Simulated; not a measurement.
Computed with DFT PBE, scalar-relativistic, plane waves, PAW. All cells share a 420 eV cutoff and Γ-centred k meshes spaced at most about 0.3 Å⁻¹ (about 0.25 or finer for metals, 2π included). No spin polarisation in the final relaxations.

These are static total energies at zero pressure. All come from trial cells, and lower structures may exist.

Problem. These unrelaxed guesses for SiB₂ are each relaxed within their symmetry. Order them by the energy at which they end, lowest first.
1.

Space group P6_3/mmc (No. 194). a = 3.119 Å, b = 3.119 Å, c = 7.500 Å, α = 90.00°, β = 90.00°, γ = 120.00°
```tsv
atom	site	symmetry	x	y	z
Si	2a	-3m.	0.0000	0.0000	0.0000
B	2c	-6m2	0.3333	0.6667	0.2500
B	2b	-6m2	0.0000	0.0000	0.2500
```

2.

Space group Immm (No. 71). a = 3.225 Å, b = 4.158 Å, c = 4.561 Å, α = 90.00°, β = 90.00°, γ = 90.00°
```csv
atom,site,symmetry,x,y,z
Si,2a,mmm,0.0000,0.0000,0.0000
B,4h,m2m,0.0000,0.8712,0.5000
```

3.

Space group P-62m (No. 189). a = 4.386 Å, b = 4.386 Å, c = 4.070 Å, α = 90.00°, β = 90.00°, γ = 120.00°
```csv
atom,site,symmetry,x,y,z
Si,2d,-6..,0.6667,0.3333,0.5000
B,3f,m2m,0.3396,0.3396,0.0000
B,1b,-62m,0.0000,0.0000,0.5000
```

4.

Space group Fddd:1 (No. 70). a = 4.002 Å, b = 6.934 Å, c = 7.357 Å, α = 90.00°, β = 90.00°, γ = 90.00°
| atom | site | symmetry | x | y | z |
| --- | --- | --- | --- | --- | --- |
| Si | 8b | 222 | 0.5000 | 0.0000 | 0.0000 |
| B | 16f | .2. | 0.0000 | 0.8309 | 0.0000 |

Solution. 1 (ends in P6_3/mmc, 0 meV/atom), 4 (ends in Fddd, 189 meV/atom), 2 (ends in Immm, 227 meV/atom), 3 (ends in P-62m, 0.39 eV/atom). Even the lowest end lies +0.50 eV/atom against the elements.

Cells relaxed within their symmetry can be saddle points. Some structure types and database cells were kept out of the candidates from the start, so a known form may be missing.

Timing: 4 of the runs behind this (PBE cell relaxation; inputs of 3 to 6 atoms) took 27 s to 2.1 min of wall time each, on one thread of Arm Neoverse V2. Launch command: `dft run input.yaml --threads 1 --pin off --max-ram 2560MiB --backend cpu --events-out ev --progress --plain --runs-dir out`. The hosts were shared, so the times are rough. The program was a development build.
